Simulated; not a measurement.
TePd, DFT, PBE, all-electron LAPW, scalar-relativistic, run on 1 thread of Intel(R) Xeon(R) Platinum 8488C (Sapphire Rapids) on a shared host.

The cell was built from the zincblende type and relaxed in the same program; it needn't be a known or the stable phase. The listed cell was then made from it by scaling, straining or moving an atom.

Command: `dft run input.yaml --threads 1 --pin off --max-ram 2048MiB --backend cpu --events-out ev --progress --plain --runs-dir out`

```yaml
crystal:
  lattice:
    - [0.0, 3.0253959577, 3.0253959577]
    - [3.0253959577, 0.0, 3.0253959577]
    - [3.0253959577, 3.0253959577, 0.0]
  atoms:
    - { symbol: Pd, position: [-0.0049580287, 0.0049580287, 0.0049580287] }
    - { symbol: Te, position: [0.25, 0.25, 0.25] }
kpoints:
  mp_grid: { grid: [11, 11, 11] }
scf:
  occupations: { method: fermi_dirac, width: 0.08 }
hamiltonian:
  xc: pbe
  pseudopotentials: { kind: all_electron, lapw: { basis_error: 0.00025 } }
output:
  forces: true
  stress: true
  eigenvalues: true
```

Q: How large is the problem that the program sets up?

A: 216 irreducible k-points, 869 plane waves at Γ, 32 bands.

Q: About how long does it take?

A: 3.8 min of wall time for 9 SCF iterations. Times on shared machines scatter by tens of per cent.

Q: And the same cell and mesh by frozen-core PAW, asked for forces, stress, eigenvalues, efg, on the same hardware?

A: 20 s.

Q: And the same cell and mesh by crystal-made all-electron datasets, asked for forces, stress, eigenvalues, efg, on the same hardware?

A: 41 s.
